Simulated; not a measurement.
# Thickness series of a Cu/hBN/Cu junction, part 5 of 6

Aim: the conductance of Cu/hBN/Cu junctions as the barrier thickens. Both electrodes are Cu fcc(111); the barrier is hBN sheets (three sheets in the relaxed core). In the first transport cell, after relaxation, the nearest pair of electrode and barrier is Cu–N at 2.96 Å, along the normal, too long for a bond, at the lower face and Cu–N at 2.94 Å, along the normal, too long for a bond, at the upper one. A gap without bonds adds to the barrier. All share a net of side 2.567 Å, which strains the lower electrode by +0.0 % and the barrier by +2.3 %, against typed lattice constants near PBE's. The first steps treat the bulk electrodes alone.

PBE+D3(BJ) DFT, plane waves, PAW files (the session's first sound run).

So far, transmission at the Fermi level (a spin, zone mean): step 4 (T(E) of the junction) 1.8e-4; step 5 (conductance on a fine mesh, atomic planes in the barrier 1, gap between the …) 0.0857; step 6 (conductance on a fine mesh, 22 atoms) 1.7e-4; step 7 (conductance on a fine mesh, atomic planes in the barrier 5, gap between the …) 4.3e-7. Also channels of the lower lead: step 4 0.824; step 6 0.822.

## (8) Conductance on a fine mesh, atomic planes in the barrier 7, gap between the electrodes 25.95 Å

Level of this step: PBE DFT, plane waves, PAW files; ballistic transmission by layer matching between semi-infinite leads.

System of this step: Cu/hBN/Cu. The cell holds 30 atoms: 16 Cu, 7 B and 7 N. Its edges and angles: a = 2.567 Å, b = 2.567 Å, c = 68.359 Å, α = 90.0°, β = 90.0°, γ = 120.0°. Regions: left electrode, 8 atoms (8 Cu); barrier, 14 atoms (7 B and 7 N); right electrode, 8 atoms (8 Cu). Vacuum lies along c.

Barrier layers are added or taken out in the middle, and the relaxed faces stay.

File input.yaml:

```yaml
crystal:
  lattice:
    - [2.567, 0.0, 0.0]
    - [-1.2835, 2.2230872115, 0.0]
    - [0.0, 0.0, 68.3592323931]
  atoms:
    - { symbol: Cu, position: [0.66666667, 0.33333333, 0.1024002136] }
    - { symbol: Cu, position: [0.0, 0.0, 0.1321029565] }
    - { symbol: Cu, position: [0.33333333, 0.66666667, 0.1618056994] }
    - { symbol: Cu, position: [0.66666667, 0.33333333, 0.1915084424] }
    - { symbol: Cu, position: [0.0, 0.0, 0.2212111853] }
    - { symbol: Cu, position: [0.33333333, 0.66666667, 0.2509139282] }
    - { symbol: Cu, position: [0.66666667, 0.33333333, 0.2806166711] }
    - { symbol: Cu, position: [0.0, 0.0, 0.3102109897] }
    - { symbol: B, position: [0.66666667, 0.33333333, 0.3532692581] }
    - { symbol: "N", position: [0.0, 0.0, 0.3535035127] }
    - { symbol: "N", position: [0.66666667, 0.33333333, 0.4025056563] }
    - { symbol: B, position: [0.0, 0.0, 0.4025013467] }
    - { symbol: B, position: [0.66666667, 0.33333333, 0.4510874853] }
    - { symbol: "N", position: [0.0, 0.0, 0.4513217399] }
    - { symbol: "N", position: [0.66666667, 0.33333333, 0.5003238835] }
    - { symbol: B, position: [0.0, 0.0, 0.5003195739] }
    - { symbol: B, position: [0.66666667, 0.33333333, 0.5489057125] }
    - { symbol: "N", position: [0.0, 0.0, 0.5491399671] }
    - { symbol: "N", position: [0.66666667, 0.33333333, 0.5981421107] }
    - { symbol: B, position: [0.0, 0.0, 0.5981378011] }
    - { symbol: B, position: [0.66666667, 0.33333333, 0.6469611066] }
    - { symbol: "N", position: [0.0, 0.0, 0.6467210275] }
    - { symbol: Cu, position: [0.0, 0.0, 0.6897961875] }
    - { symbol: Cu, position: [0.33333333, 0.66666667, 0.7193833289] }
    - { symbol: Cu, position: [0.66666667, 0.33333333, 0.7490860718] }
    - { symbol: Cu, position: [0.0, 0.0, 0.7787888147] }
    - { symbol: Cu, position: [0.33333333, 0.66666667, 0.8084915576] }
    - { symbol: Cu, position: [0.66666667, 0.33333333, 0.8381943006] }
    - { symbol: Cu, position: [0.0, 0.0, 0.8678970435] }
    - { symbol: Cu, position: [0.33333333, 0.66666667, 0.8975997864] }
kpoints:
  mp_grid: { grid: [12, 12, 1] }
scf:
  occupations: { method: fermi_dirac, width: 0.1 }
  max_iter: 150
hamiltonian:
  xc: pbe
output:
  transmission:
    kmesh: [36, 36]
    e_range: [-0.26, 0.27]
    de: 0.0375
    leads: [[3, 4], [26, 27]]
```

Run with:

```sh
dft run input.yaml --threads 4 --pin off --max-ram 12288MiB --backend cpu --events-out ev --progress --plain --runs-dir out
```

Numbers of over 12 decimals in the logs are rounded to 6 here.

Output:

```text
[...]
Crystal: 30 atoms, lattice volume = 390.103 Å³
Basis set: ecut = 420 eV, 7831 PW (Γ)
Bands: 216, of which v1, the nominal top of the filled ones, is band 180 counted from 1 (179 counted from 0)
Symmetry: 6 space group operations
[...]
k-points: 19 of 144 (time reversal used)
[...]
channels       : 8.217593e-1 a spin
[...]
slowest decay  : 0.0211 /Å at (0.3056, 0.2222)
[...]
filled         : 10.1 meV under the level at which it is neutral
    channels       : 8.310185e-1 a spin
[...]
slowest decay  : 0.0580 /Å at (0.2778, 0.2500)
  junction   : crystal 0 to crystal 1, 14.81 to 52.92 Å
    transmission   : 1.242689e-9 a spin
[...]
resistance     : 5.9127e5 Ω µm² beyond half of each lead's own
[key lines of the parts left out:]
SCF converged after 11 iterations
Free energy (F): -109797.259988 eV
Fermi energy:    9.620119 eV
```

Run time: 2.2 min. Hardware: 4 threads of Arm Neoverse V1, shared host; peak memory 2.5 GiB.

One spin. The transmission, zone mean by energy, zero at the Fermi level:

```tsv
energy (eV)	transmission, zone mean
-0.260	1.0e-9
-0.223	1.1e-9
-0.185	1.1e-9
-0.147	1.1e-9
-0.110	1.1e-9
-0.072	1.2e-9
-0.035	1.2e-9
0.003	1.2e-9
0.040	1.3e-9
0.077	1.4e-9
0.115	1.4e-9
0.152	1.5e-9
0.190	1.5e-9
0.228	1.5e-9
0.265	1.5e-9
```

G = 1.7e6 S/m² (1/G = 5.9e5 Ω µm²), 0.0029 times the step before of this kind. The largest error estimate is 15 %, from the mesh across the current. In the worse lead the potential repeats within 20 meV, which the program lets pass, though it still puts 7.9 % of error on the junction's conductance through them.

## (9) Comparing the runs

Times are for 4 threads of Arm Neoverse V1, shared host. The series side by side:

```tsv
no.	gap between the electrodes (Å)	junction conductance (S/m²)	resistance-area product beyond the leads (Ω um²)	time	memory (GiB)
1	5.89	1.16e14	0.007703	87 s	1.7
2	12.57	2.26e11	4.414	1.7 min	1.9
3	19.26	5.85e8	1710	2 min	2.1
4	25.95	1691300	591270	2.2 min	2.5
```

The runs together. The transmission, zone mean by energy, zero at the Fermi level:

```tsv
energy (eV)	5.89	12.57	19.26	25.95
-0.260	0.0816	1.6e-4	3.8e-7	1.0e-9
-0.223	0.0823	1.6e-4	3.8e-7	1.1e-9
-0.185	0.0829	1.6e-4	3.9e-7	1.1e-9
-0.147	0.0830	1.6e-4	3.9e-7	1.1e-9
-0.110	0.0828	1.6e-4	3.9e-7	1.1e-9
-0.072	0.0839	1.6e-4	4.1e-7	1.2e-9
-0.035	0.0849	1.6e-4	4.2e-7	1.2e-9
0.003	0.0857	1.7e-4	4.3e-7	1.2e-9
0.040	0.0865	1.7e-4	4.4e-7	1.3e-9
0.077	0.0880	1.7e-4	4.6e-7	1.4e-9
0.115	0.0894	1.8e-4	4.8e-7	1.4e-9
0.152	0.0908	1.8e-4	4.9e-7	1.5e-9
0.190	0.0917	1.8e-4	5.0e-7	1.5e-9
0.228	0.0921	1.8e-4	5.0e-7	1.5e-9
0.265	0.0922	1.8e-4	4.9e-7	1.5e-9
```

## (10) Decay with thickness

This step: Fit of the logarithm of the conductance against the barrier's thickness, from PBE DFT, plane waves, PAW files.

No new run: the logarithm is fitted against the thickness.

This step gave:

```yaml
decay_constant_of_the_conductance: 0.9 Å⁻¹
r_m_s_misfit_of_ln_g: 0.1
```

From the end points alone, β = ln(1.16e+14 / 1.69e+06) / 20.06 Å = 18.05 / 20.06 Å = 0.90 Å⁻¹.

## (11) A check of the settings, 22 atoms

This step: PBE DFT, plane waves, PAW files; ballistic transmission by layer matching between semi-infinite leads; changed: basis.ecutwfc = "800 eV", scf.lower_state_search = "light".

System of this step: Cu/hBN/Cu. The cell holds 22 atoms: 16 Cu, 3 B and 3 N. Its edges and angles: a = 2.567 Å, b = 2.567 Å, c = 54.986 Å, α = 90.0°, β = 90.0°, γ = 120.0°. Regions: left electrode, 8 atoms (8 Cu); barrier, 6 atoms (3 B and 3 N); right electrode, 8 atoms (8 Cu). Vacuum lies along c.

This run repeats an earlier one, its twin (the spectrum run, 3 atomic planes between the electrodes), with two settings changed (scf.lower_state_search, basis.ecutwfc; files written aside). It is meant to test how the run responds and whether the cutoff is converged. Where the input is shown as a difference, that is against the step before, not the twin.

File input.yaml:

```yaml
crystal:
  lattice:
    - [2.567, 0.0, 0.0]
    - [-1.2835, 2.2230872115, 0.0]
    - [0.0, 0.0, 54.985674541]
  atoms:
    - { symbol: Cu, position: [0.66666667, 0.33333333, 0.1273058857] }
    - { symbol: Cu, position: [0.0, 0.0, 0.1642328985] }
    - { symbol: Cu, position: [0.33333333, 0.66666667, 0.2011599113] }
    - { symbol: Cu, position: [0.66666667, 0.33333333, 0.238086924] }
    - { symbol: Cu, position: [0.0, 0.0, 0.2750139368] }
    - { symbol: Cu, position: [0.33333333, 0.66666667, 0.3119409495] }
    - { symbol: Cu, position: [0.66666667, 0.33333333, 0.3488679623] }
    - { symbol: Cu, position: [0.0, 0.0, 0.3856601799] }
    - { symbol: B, position: [0.66666667, 0.33333333, 0.439191035] }
    - { symbol: "N", position: [0.0, 0.0, 0.4394822648] }
    - { symbol: "N", position: [0.66666667, 0.33333333, 0.5004026582] }
    - { symbol: B, position: [0.0, 0.0, 0.5003973003] }
    - { symbol: B, position: [0.66666667, 0.33333333, 0.5610953587] }
    - { symbol: "N", position: [0.0, 0.0, 0.5607968879] }
    - { symbol: Cu, position: [0.0, 0.0, 0.6143487429] }
    - { symbol: Cu, position: [0.33333333, 0.66666667, 0.6511320377] }
    - { symbol: Cu, position: [0.66666667, 0.33333333, 0.6880590505] }
    - { symbol: Cu, position: [0.0, 0.0, 0.7249860632] }
    - { symbol: Cu, position: [0.33333333, 0.66666667, 0.761913076] }
    - { symbol: Cu, position: [0.66666667, 0.33333333, 0.7988400887] }
    - { symbol: Cu, position: [0.0, 0.0, 0.8357671015] }
    - { symbol: Cu, position: [0.33333333, 0.66666667, 0.8726941143] }
kpoints:
  mp_grid: { grid: [12, 12, 1] }
scf:
  occupations: { method: fermi_dirac, width: 0.1 }
  max_iter: 150
  lower_state_search: light
hamiltonian:
  xc: pbe
output:
  transmission:
    kmesh: [18, 18]
    e_range: [-2, 3]
    de: 0.1
    leads: [[3, 4], [18, 19]]
  dos: { projected: true, e_range: [-6, 5], de: 0.05 }
  write_potential: true
  write_density: true
  volumetric_format: npy
basis:
  ecutwfc: "800 eV"
```

Output:

```text
[...]
Crystal: 22 atoms, lattice volume = 313.785 Å³
Basis set: ecut = 800 eV, 15955 PW (Γ)
Bands: 197, of which v1, the nominal top of the filled ones, is band 164 counted from 1 (163 counted from 0)
Symmetry: 6 space group operations
[...]
k-points: 19 of 144 (time reversal used)
[...]
SCF iter   1: F=—  HF=-107627.958679 eV  |F-HF|=—  |Δ(HF+E_count)|=         —  Δρ=5.93e-3  dr2=2.77e0  ethr=1.77e-3  ⟨swp⟩=5.9  Hψ=13975  notcnv=0  defer=166
[...]
SCF iter  11: F=-107627.926967 eV  HF=-107627.926968 eV  |F-HF|=2.47e-8  |Δ(HF+E_count)|=   2.98e-9  Δρ=2.67e-6  dr2=3.54e-8  ethr=3.05e-11  ⟨swp⟩=10.9  Hψ=14642  notcnv=0
SCF 1 converged in 11 iterations: F = -107627.926967 eV  dr2 = 3.54e-8
[...]
transmission: 193 of 1887 steps passed
transmission: 381 of 1887 steps passed
[...]
transmission: 1887 of 1887 steps passed
[...]
SCF converged after 11 iterations
Free energy (F): -107627.926967 eV
[...]
Internal energy: -107627.722828 eV  (E = F + TS)
E sigma→0 (E₀):  -107627.824897 eV
Entropy (-TS):   -0.204140 eV (-9.279 meV/atom)
Fermi energy:    10.336937 eV
[...]
--- Band table (eV; the first three rows and the last of 19) ---
  k-point 0: bands = [... 160 lower, 8.5507, 8.5507, 8.6897, 8.6897, 8.6903, 8.6903, 8.7508, 8.7508, ... 29 higher]
  k-point 1: bands = [... 160 lower, 8.5544, 8.5552, 8.6948, 8.6954, 8.7483, 8.7531, 8.7565, 8.7568, ... 29 higher]
  k-point 2: bands = [... 160 lower, 8.7073, 8.7079, 8.7198, 8.7235, 8.7717, 8.7719, 9.2549, 9.2598, ... 29 higher]
  k-point 18: bands = [... 160 lower, 13.4621, 13.4629, 13.4650, 13.4846, 13.4895, 13.6329, 13.6330, 13.6371, ... 29 higher]
--- Transmission ---
  basis      : 91 plane waves across, 51 finite elements along
  points     : 37, standing for a mesh of 18 x 18
[...]
channels       : 8.240741e-1 a spin
[...]
slowest decay  : 0.1228 /Å at (0.0556, 0.0000)
[...]
channels       : 8.240741e-1 a spin
[...]
slowest decay  : 0.1229 /Å at (0.0556, 0.0000)
  junction   : crystal 0 to crystal 1, 14.81 to 39.55 Å
    transmission   : 1.767909e-4 a spin
[...]
```

Wall time 5.3 min (4 threads); peak memory 5 GiB.

Numbers from this step:

* free energy: -107627.9270 eV
* Fermi energy: 10.34 eV
* transmission at the Fermi level (a spin, zone mean): 1.77e-4
* channels of the lower lead: 0.8241
* channels of the upper lead: 0.8241

One spin. Transmission, zone mean against energy, zero at the Fermi level:

```tsv
energy (eV)	transmission, zone mean
-2.00	7.4e-4
-1.80	7.0e-4
-1.70	8.7e-4
-1.50	2.2e-4
-1.30	1.6e-4
-1.10	1.5e-4
-1.00	1.4e-4
-0.80	1.4e-4
-0.60	1.5e-4
-0.40	1.5e-4
-0.30	1.5e-4
-0.10	1.7e-4
0.00	1.8e-4
0.10	1.8e-4
0.20	1.8e-4
0.40	1.8e-4
0.60	2.1e-4
0.80	2.8e-4
0.90	3.3e-4
1.10	3.4e-4
1.30	5.9e-4
1.40	6.8e-4
1.60	0.00156
1.80	0.0134
2.00	0.0116
2.10	0.0216
2.30	0.107
2.50	0.119
2.60	0.166
2.70	0.139
2.80	0.127
3.00	0.157
```

One spin. The open channels, zone mean by energy, zero at the Fermi level:

```tsv
energy (eV)	lower lead	upper lead
-2.00	1.67	1.70
-1.80	1.98	1.94
-1.50	0.781	0.781
-1.30	0.577	0.577
-1.00	0.679	0.679
-0.80	0.713	0.713
-0.60	0.75	0.75
-0.30	0.806	0.806
-0.10	0.824	0.824
0.00	0.824	0.824
0.10	0.824	0.824
0.40	0.843	0.843
0.60	0.880	0.880
0.90	0.880	0.880
1.10	0.843	0.843
1.30	0.843	0.843
1.60	0.833	0.833
1.80	0.870	0.870
2.00	0.815	0.815
2.30	0.759	0.759
2.50	0.741	0.741
2.80	0.685	0.685
3.00	0.685	0.685
```

Transmission over k1 and k2. At 0.0000 eV from the Fermi level.

Ten even steps from '0' (0.00 × 1e-3) to '9' (1.66 × 1e-3):
```
000000000000000000
000000000000000000
000000000000000000
000001111000000000
000011222110000000
000012466421000000
000012699962100000
000012690096210000
000001490009410000
000001269009621000
000000126999621000
000000012466421000
000000001122211000
000000000011110000
000000000000000000
000000000000000000
000000000000000000
000000000000000000
```
Columns: k1 (b1) from -0.5 to 0.444; rows upwards: k2 (b2) from -0.5 to 0.444.

Open channels of the lower lead over k1 and k2. At 0.0000 eV from the Fermi level.

Ten even steps from '_' (0.00) to '@' (1.00):
```
@@@@@@@@@@@@@@@@@@@@@@@@__________@@
@@@@@@@@@@@@@@@@@@@@@@@@____________
@@@@@@@@@@@@@@@@@@@@@@@@@@__________
@@@@@@@@@@@@@@@@@@@@@@@@@@@@________
@@@@@@@@@@@@@@@@@@@@@@@@@@@@@@______
@@@@@@@@@@@@@@@@@@@@@@@@@@@@@@@@____
@@@@@@@@@@@@@@@@@@@@@@@@@@@@@@@@@@@@
@@@@@@@@@@@@@@@@____@@@@@@@@@@@@@@@@
@@@@@@@@@@@@@@@@______@@@@@@@@@@@@@@
@@@@@@@@@@@@@@@@@@____@@@@@@@@@@@@@@
@@@@@@@@@@@@@@@@@@@@@@@@@@@@@@@@@@@@
@@____@@@@@@@@@@@@@@@@@@@@@@@@@@@@@@
@@______@@@@@@@@@@@@@@@@@@@@@@@@@@@@
@@________@@@@@@@@@@@@@@@@@@@@@@@@@@
@@__________@@@@@@@@@@@@@@@@@@@@@@@@
@@____________@@@@@@@@@@@@@@@@@@@@@@
@@@@__________@@@@@@@@@@@@@@@@@@@@@@
@@@@@@@@@@@@@@@@@@@@@@@@@@@@@@@@@@@@
```
Columns: k1 (b1) from -0.5 to 0.444; rows upwards: k2 (b2) from -0.5 to 0.444.

Projected DOS an atom over height of the atomic layer and energy from the Fermi level. Layers: Cu Cu Cu Cu Cu Cu Cu Cu BN BN BN Cu Cu Cu Cu Cu Cu Cu Cu; projections on atoms miss part of the total, and the computed bands can run out at the top of the range; a column is the mean of 2 neighbouring layers, the last of those left over.

Ten even steps from '0' (0.00 states/eV) to '9' (5.03 states/eV), each cell a mean:
```
0000000000
0000000000
0000000000
0000000000
0000000000
0000000000
0000000000
0000000000
0000000000
0000000000
0000000000
0000000000
1111001111
9778048789
6666036667
8668046669
4665026664
3343024443
3443014442
1221012221
0110001110
0000000000
```
Columns: height of the atomic layer (Å) from 8.02 to 48.0 (not evenly spaced); rows upwards: energy from the Fermi level (eV) from -6 to 5.

The transmission at the Fermi level, both spins, is 3.5e-4 against 3.5e-4 in the twin: no change within 1 %, at 2.8 times the CPU time.

(Continued in part 6 of 6.)

[Logs are printed without paths, hosts, clocks, repeated set-up lines and the standing remarks that a program may print on its own settings, such as how far it seeks lower states.]

[Hosts, paths, dates, database ids (printed as entryN), source tags and the programs' standing remarks are cut or masked in the printed files.]
